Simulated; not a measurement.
## Cu started on a Ga site next to Ga started in the widest void in chalcopyrite CuGaSe2, 65 atoms, charge +1

All numbers come from an electronic-structure code (PAW, plane waves, no spin–orbit coupling) at the single k point (¼, ¼, ¼) without its symmetry partners. The atoms were relaxed with PBEsol in a fixed cell; other functionals are single points on those atoms unless said otherwise. The valence top and gap of the host come from the perfect supercell at Γ, which can miss a band edge that doesn't fold there, PBEsol gap 0.10 eV, HSE06 gap 1.39 eV. The charge correction uses an assumed dielectric constant of 11.

Relaxed structure:

```xyz
65
Lattice="11.1397 -0.0001 0.0000 -0.0001 11.1397 0.0000 0.0000 0.0000 11.0709" Properties=species:S:1:pos:R:3 pbc="T T T"
Cu    0.0052   11.1374    0.0267
Cu    0.0050    5.5570   11.0306
Cu    5.5810   11.1158    0.0475
Cu    5.5830    5.5780    0.0188
Cu   11.1387    2.7961    2.8430
Cu    0.0233    8.3397    2.7550
Cu    5.5413    2.7107    2.7378
Cu    5.5708    8.3287    2.7630
Cu    5.4755    5.7529    5.3258
Cu    2.7648   11.0718    8.2962
Cu    2.8708    5.5364    8.3121
Cu    8.3864   11.1182    8.3240
Cu    8.3186    5.6022    8.2603
Cu    2.8471    2.8032    5.5687
Cu    2.7098    8.3870    5.5469
Cu    8.2492    2.8133    5.5811
Cu    8.4245    8.4004    5.4970
Ga   11.1365    0.0362    5.5517
Ga    0.0808    5.5899    5.5037
Ga    5.5627   11.0889    5.5143
Ga    2.7736   11.1276    2.7735
Ga    2.8097    5.6373    2.7659
Ga    8.3572    0.0027    2.7785
Ga    8.4037    5.5588    2.7643
Ga    2.7649    2.7888    0.0681
Ga    2.7809    8.3540    0.0130
Ga    8.4157    2.7815    0.0238
Ga    8.3503    8.3640    0.0204
Ga    0.0726    2.7398    8.3519
Ga    0.0072    8.3274    8.3059
Ga    5.4280    2.6565    8.4401
Ga    5.5828    8.3550    8.3377
Ga    6.8676    4.4475    6.6945
Se    1.3129    1.3893    1.4251
Se    1.3263    6.9428    1.3430
Se    6.9416    1.3818    1.3610
Se    6.9356    6.9411    1.3928
Se    1.4787    1.3891    6.9213
Se    1.4743    6.9314    6.9540
Se    6.9507    1.3390    6.9908
Se    6.9795    7.0486    6.8287
Se    4.2374    4.1791    1.3970
Se    4.2119    9.7340    1.3979
Se    9.8470    4.1711    1.3856
Se    9.7951    9.7430    1.4006
Se    4.1745    1.4064    4.1620
Se    4.0847    7.0973    4.1187
Se    9.6899    1.4720    4.2027
Se    9.7784    6.9919    4.1501
Se    1.4532    4.1298    4.1528
Se    1.3385    9.7282    4.1443
Se    6.8837    4.1590    4.0492
Se    6.9600    9.6749    4.1218
Se    4.0761    1.2390    9.7769
Se    4.1916    6.9157    9.6995
Se    9.7630    1.3323    9.6864
Se    9.7158    6.9041    9.6820
Se    4.2425    4.1628    6.9222
Se    4.1355    9.7049    6.9112
Se    9.8072    4.1620    6.9219
Se    9.7283    9.7430    6.9229
Se    1.4370    4.2212    9.6841
Se    1.3691    9.7647    9.6985
Se    6.9346    4.1718    9.6965
Se    6.9651    9.8013    9.7010
```

Chemical potentials μ are those of reference phases of the elements at zero temperature by the same functional (the usual solids, diamond for C, grey Sn, and the molecules H2, N2, O2, F2, Cl2, Br2 and S8).

```csv
functional,E(defect) − E(host) − Σ nμ + q·E_VBM (eV),monopole (eV),alignment (eV),formation energy at E_F = VBM (eV),moment (μB),"wall time, shared host"
PBEsol,1.66,0.17,0.11,1.94,0 (no spin),16 s on NVIDIA H100 (relaxation)
HSE06,1.57,0.17,0.13,1.87,0 (no spin),95 s on NVIDIA H100
```

HSE06 one-electron levels near the gap (the ten most localised at most), from the host's valence top, not corrected for the charge's images:

```
level (eV)  spin  filling  atoms sharing it  element of the atom with most weight
     -0.15  both     2.00              35.2                                spread
     -0.09  both     2.00              27.1                                spread
      0.84  both     0.00              13.9                                    Ga
```

The runs had no spin polarisation though PBEsol leaves holes or close levels at the Fermi level; a state of higher spin may be lower.

All elements are taken at their own reference at once; growth conditions shift these energies, within the limits that competing phases set.

One k point and a cell of this size can leave errors of several tenths of an eV in such numbers.
